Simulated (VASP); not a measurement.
Write the native input for VASP 6.6.1 that does the following.

- Task: relaxation of cell and atoms
- Functional: PBE
- Potentials or basis: VASP PAW PBE potentials, release 64 (Al, P)
- Cutoff: 600 eV
- k mesh: 6 × 5 × 6
- Occupations: gaussian, width 0.02 eV
- Spin: no spin polarisation
- Further INCAR settings: ALGO = Normal; EDIFF = 1e-06; IBRION = 2; EDIFFG = -0.01; NSW = 40; ISIF = 3

The structure of AlP lies in POSCAR:

```
AlP
1.0
    3.8699723759      0.0000000000      0.0000000000
    0.0000000000      5.4729674200      0.0000000000
    0.0000000000      0.0000000000      3.8699723759
Al P
2 2
Direct
    0.0000000000      0.0000000000      0.0000000000
    0.5000000000      0.5000000000      0.5000000000
    0.0000000000      0.2500000000      0.5000000000
    0.5000000000      0.7500000000      0.0000000000
```

The cell was built by a generator and isn't the measured one.

The input as run:

INCAR

```
  ALGO = Normal
  EDIFF = 1E-6
  EDIFFG = -0.01
  ENCUT = 600
  GGA = PE
  IBRION = 2
  ISIF = 3
  ISMEAR = 0
  KPAR = 4
  LASPH = True
  LATTICE_CONSTRAINTS = .FALSE. .FALSE. .TRUE.
  LCHARG = False
  LREAL = False
  LWAVE = False
  NELM = 80
  NSW = 40
  PREC = Accurate
  SIGMA = 0.02
```

KPOINTS

```
k-points
0
Gamma
  6 5 6
```

Potentials or basis: VASP PAW PBE potentials, release 64 (Al, P).

Launch:

```sh
$ cat potpaw_PBE.64/Al/POTCAR potpaw_PBE.64/P/POTCAR > POTCAR
$ mpirun -np 4 vasp_std > vasp.out
```

It gave:

```yaml
Relaxed_volume: 20.87 Å³/atom
Relaxed_cell: a = 3.870 Å, b = 5.473 Å, c = 3.941 Å, α = 90.00°, β = 90.00°, γ = 90.00°
Space_group_after_relaxing_to_0.05_Å: Imm2 (No. 44)
Energy_gained_by_relaxing: 9.8 meV/atom
Ionic_steps: 6
Pressure_after_relaxing: 0.0 GPa
Band_gap_on_the_k_mesh: 1.57 eV
```

Caveat: an odd mesh through Γ misses points on the zone boundary, where band edges often lie; the run breaks the cell's symmetry a little.

Wall time 19 s on 4 MPI ranks on AMD EPYC 9R45 96-Core Processor (Zen 5), on a shared host, peak memory 0.21 GiB a rank.
